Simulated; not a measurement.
An ordered 8-atom cell of YAl3N4 on the wurtzite lattice (Cm), relaxed with r2SCAN. It is monoclinic, Cm (No. 8); a = 11.844 Å, b = 3.270 Å, c = 5.734 Å, β = 118.3° in the conventional setting, 12.22 Å³ an atom. Around Al lie 4 N at 1.91–2.06 Å; around Al lie 4 N at 1.85–2.03 Å; around N lie 3 Al at 1.91 Å and 1 Y at 2.20 Å; around N lie 4 Al at 2.00–2.06 Å; around Al lie 4 N at 1.86–2.00 Å; around Y lie 4 N at 2.12–2.21 Å; around N lie 2 Al at 1.85–1.86 Å and 2 Y at 2.12 Å; around N lie 3 Al at 1.93–1.95 Å and 1 Y at 2.21 Å.

```
Al N Y
1.0
     5.92164   -1.63513   -0.07215
     5.92164    1.63513   -0.07215
    -2.65936    0.00000    5.07981
Al N Y
3 4 1
Direct
  0.99190 0.99190 0.31562
  0.25396 0.25396 0.91605
  0.50675 0.50675 0.84447
  0.80899 0.80899 0.11137
  0.05962 0.05962 0.72018
  0.32917 0.32917 0.69734
  0.54370 0.54370 0.21448
  0.75591 0.75591 0.43050
```

4 runs of the program on this cell differ in the functional (and in the settings that go with it). Levels are in eV from each run's valence top; v1 is the last filled band, c1 the first empty one.

Run A, mean stress +3.2 GPa (compression positive):
```tsv
point	v4	v3	v2	v1	c1	c2
Γ	-0.86	-0.84	-0.81	-0.56	2.49	4.00
C	-1.72	-1.13	-0.50	-0.32	4.02	4.42
Y₂	-1.27	-0.87	-0.69	-0.68	3.65	3.94
M₂	-1.18	-0.97	-0.62	-0.48	3.75	4.81
D	-1.69	-1.35	-0.33	-0.01	3.48	4.00
A	-1.33	-1.26	-0.43	-0.26	3.97	4.74
```

Run B, mean stress -0.8 GPa (compression positive):
```tsv
point	v4	v3	v2	v1	c1	c2
Γ	-0.91	-0.82	-0.82	-0.57	3.71	5.25
C	-1.84	-1.23	-0.52	-0.32	5.28	5.72
Y₂	-1.33	-0.87	-0.72	-0.71	4.87	5.23
M₂	-1.20	-1.02	-0.62	-0.50	5.01	6.16
D	-1.75	-1.40	-0.34	-0.01	4.76	5.25
A	-1.40	-1.30	-0.42	-0.25	5.22	6.08
```

Run C, mean stress 0.0 GPa (compression positive):
```tsv
point	v4	v3	v2	v1	c1	c2
Γ	-0.91	-0.88	-0.85	-0.60	2.99	4.48
C	-1.77	-1.17	-0.50	-0.32	4.49	4.91
Y₂	-1.33	-0.88	-0.73	-0.70	4.09	4.45
M₂	-1.24	-0.99	-0.64	-0.51	4.21	5.37
D	-1.75	-1.40	-0.34	-0.01	4.00	4.53
A	-1.40	-1.25	-0.46	-0.28	4.42	5.29
```

Run D, mean stress -0.8 GPa (compression positive):
```tsv
point	v4	v3	v2	v1	c1	c2
Γ	-0.91	-0.81	-0.81	-0.56	4.42	6.00
C	-1.85	-1.24	-0.51	-0.32	6.02	6.47
Y₂	-1.33	-0.87	-0.72	-0.70	5.61	5.99
M₂	-1.20	-1.02	-0.62	-0.50	5.76	6.91
D	-1.75	-1.40	-0.34	-0.01	5.51	5.99
A	-1.40	-1.31	-0.42	-0.25	5.96	6.84
```

Problem. Match the runs to PBE, r2SCAN, HSE06, PBE0.

Solution. A is PBE, B is HSE06, C is r2SCAN, D is PBE0. In order of the gap: PBE 2.49, r2SCAN 2.99, HSE06 3.71, PBE0 4.42 eV. The stress vanishes for r2SCAN, which relaxed the cell.

The calculation is spin-unpolarised, and the structure need not be a phase that has been made.

The stress of a hybrid is loosely converged in these runs.

The meshes of the hybrids are coarse, so their gaps aren't converged to the digits shown.

Wall time of the runs with 8 atoms in the input: PBE band structure, 4.6 s; r2SCAN single point, 8.2 s; r2SCAN relaxation, 23 s; PBE relaxation, 29 s; PBE0 single point, 1.7 min; HSE06 single point, 1.8 min. They ran on 4 threads of Intel Xeon 6975P-C (Granite Rapids). Launch command: `dft run input.yaml --threads 4 --pin off --max-ram 6451MiB --backend cpu --events-out ev --progress --plain --runs-dir out`. This isn't a like-for-like benchmark. The hosts were shared, so the times are rough. The program was a development build.
